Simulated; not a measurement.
# Gap and volume across the zincblende alloy of GaAs and InAs

Calculated with an electronic-structure code (density functional theory, PAW, plane waves); no spin–orbit coupling unless a column names it. Quasirandom supercells of 64 atoms; x is the share of InAs. The table shows one arrangement for each x. Volume and atoms (shape held) relaxed with PBEsol at the single k point (½, ½, ½); gaps are single points at Γ of the supercell, onto which other points of the small cell's zone fold.

```tsv
x	volume per atom (Å³)	HSE06 gap (eV)
0.188	23.74	1.10
0.688	26.47	0.63
0.812	27.19	0.56
0.938	27.94	0.48
```

Q: Cells of this size of pure GaAs and InAs have HSE06 gaps of 1.42 and 0.45 eV. What bowing b fits E(x) = (1 − x)E₀ + xE₁ − b·x(1 − x) to the rows shown?

A: With Δ the straight line less the computed gap and w = x(1 − x):

```tsv
x	line (eV)	Δ (eV)	w
0.188	1.24	0.14	0.153
0.688	0.75	0.12	0.215
0.812	0.63	0.07	0.153
0.938	0.51	0.03	0.058
```

Least squares gives b = ΣwΔ/Σw² = 0.060/0.096 = 0.63 eV, with a residual of 0.02 eV (rms). Point by point Δ/w lies between 0.47 and 0.90 eV, so one b is only an average.

Q: Estimate the HSE06 gap and the volume of a cell at x = 0.375.

A: The fit gives (1 − 0.375) × 1.42 + 0.375 × 0.45 − (0.63) × 0.234 = 0.91 eV. A straight line through the volumes, 22.68 + 5.57·x, gives 24.77 Å³. The run gave 0.84 eV and 24.75 Å³ per atom.

The gap narrows with every step towards InAs while the volume grows almost linearly. The conduction-band minimum at Γ is an antibonding mix of cation and As s states, and the longer In–As bonds weaken that repulsion and lower the band edge. The valence top is mainly As p and shifts less.

The gap also bows below the straight line, and not evenly: the fit overshoots at x = 0.375, giving 0.91 eV against the computed 0.84 eV, a miss well beyond its residual. Bowing thus looks stronger on the Ga-rich side. One possible reason is that alloy disorder mixes the Γ conduction state with the L and X states, which lie closer above it in GaAs than in InAs; the particular atomic arrangements could also produce such a difference. The single b is therefore a rough interpolation rather than a material constant. Spin–orbit coupling would lower all the gaps by similar amounts, because the As p character is shared, so the bowing should be less affected than the absolute gaps.

Cost: 16 of the runs behind this (inputs of 64 atoms) needed 5.7 to 99 s of wall time each (median 35 s), on one NVIDIA GB300 GPU, with 8 threads of Arm Neoverse V2. Launch command of the longest: `dft run in.yaml --threads 8 --pin off --max-ram 118750MiB --runs-dir r --events-out ev --progress --plain --backend cuda --devices 0,`. The hosts were shared, so the times are rough. The program was a development build.
